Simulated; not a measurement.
**LaN, relaxation**

The input file (plane waves):

```yaml
crystal:
  lattice:
    - [0.0, 2.622516, 2.622516]
    - [2.622516, 0.0, 2.622516]
    - [2.622516, 2.622516, 0.0]
  atoms:
    - { symbol: "N", position: [0.0, 0.0, 0.0] }
    - { symbol: La, position: [0.5, 0.5, 0.5] }
  symmetry: { tolerance: 0.0003 }
kpoints:
  mp_grid: { grid: [11, 11, 11], shift: [0, 0, 0] }
magnetization:
  spin_polarized: false
scf:
  occupations: { method: fermi_dirac }
  lower_state_search: "off"
hamiltonian:
  pseudopotentials: { kind: paw }
  xc: pbe
basis:
  ecutwfc: 420
  fft_grid_basis: typed
relax:
  max_steps: 40
  cell: { p_target: 0.0 }
  f_tol: 0.03
output:
  forces: true
  stress: true
  eigenvalues: true
  bader: true
  populations: true
  elf: true
  write_potential: true
  volumetric_format: npy
  dos:
    e_range: [-12, 8]
    de: 0.05
    projected: { site_lists: { La: [La], "N": ["N"] } }
  write_density: true
checkpoint:
  read: saved_state
```

The command:

```bash
dft run input.yaml --threads 2 --pin off --max-ram 3584MiB --backend cpu --events-out ev --progress --plain --runs-dir out
```

Origin of the cell: a known structure type with other elements, at an estimated volume, so it need not be a known compound.

The smearing width isn't typed, so it takes its default of 0.1 eV.

The saved state is a converged single point of the same cell.

Steps («new basis» is an SCF on plane waves selected anew at the same cell):

| step | ΔF (meV/atom) | max force component (eV/Å) | P (GPa) | volume (Å³) | SCF iterations | step was |
| --- | --- | --- | --- | --- | --- | --- |
| 1 | 0.0 | 0.000 | 4.74 | 36.07 | 6 | accepted |
| 2 | 41.0 | 0.000 | -8.83 | 40.59 | 6 | rejected |
| 3 | -8.2 | 0.000 | -0.51 | 37.53 | 8 | accepted |
| 4 | -8.4 | 0.000 | -0.02 | 37.39 | 4 | accepted |
| 5 | -9.6 | 0.000 | 0.08 | 37.39 | 7 | new basis |
| 6 | -9.6 | 0.000 | 0.00 | 37.41 | 4 | accepted |
| 7 | -9.6 | 0.000 | 0.00 | 37.41 | 4 | new basis |

Step 1, with forces in eV/Å:

```xyz
2
Lattice="0.000 2.623 2.623 2.623 0.000 2.623 2.623 2.623 0.000" Properties=species:S:1:pos:R:3:forces:R:3 pbc="T T T" step=1
N     0.000    0.000    0.000    0.000    0.000    0.000
La    2.623    2.623    2.623    0.000    0.000    0.000
```

Step 3, with forces in eV/Å:

```xyz
2
Lattice="0.000 2.657 2.657 2.657 0.000 2.657 2.657 2.657 0.000" Properties=species:S:1:pos:R:3:forces:R:3 pbc="T T T" step=3
N     0.000    0.000    0.000    0.000    0.000    0.000
La    2.657    2.657    2.657    0.000    0.000    0.000
```

Step 7, with forces in eV/Å:

```xyz
2
Lattice="0.000 2.654 2.654 2.654 0.000 2.654 2.654 2.654 0.000" Properties=species:S:1:pos:R:3:forces:R:3 pbc="T T T" step=7
N     0.000    0.000    0.000    0.000    0.000    0.000
La    2.654    2.654    2.654    0.000    0.000    0.000
```

| Quantity | Value |
| --- | --- |
| Free energy lowered by | 9.6 meV/atom |
| Volume change | 3.70 % |
| Final pressure | 0.00 GPa |
| Relaxation steps listed | 7 |
| Formation energy (elements under the same functional, gases as molecules, uncorrected) | -1.270 eV/atom |

Caveats: no spin, though holes on the anions or broken bonds may carry moments; no spin-orbit coupling, though heavy elements are present; the relaxation held the start's symmetry, so the end may be a saddle point.

The run took 11 s on 2 threads of Arm Neoverse V1 (shared host), peak memory 0.35 GiB, from a saved density.
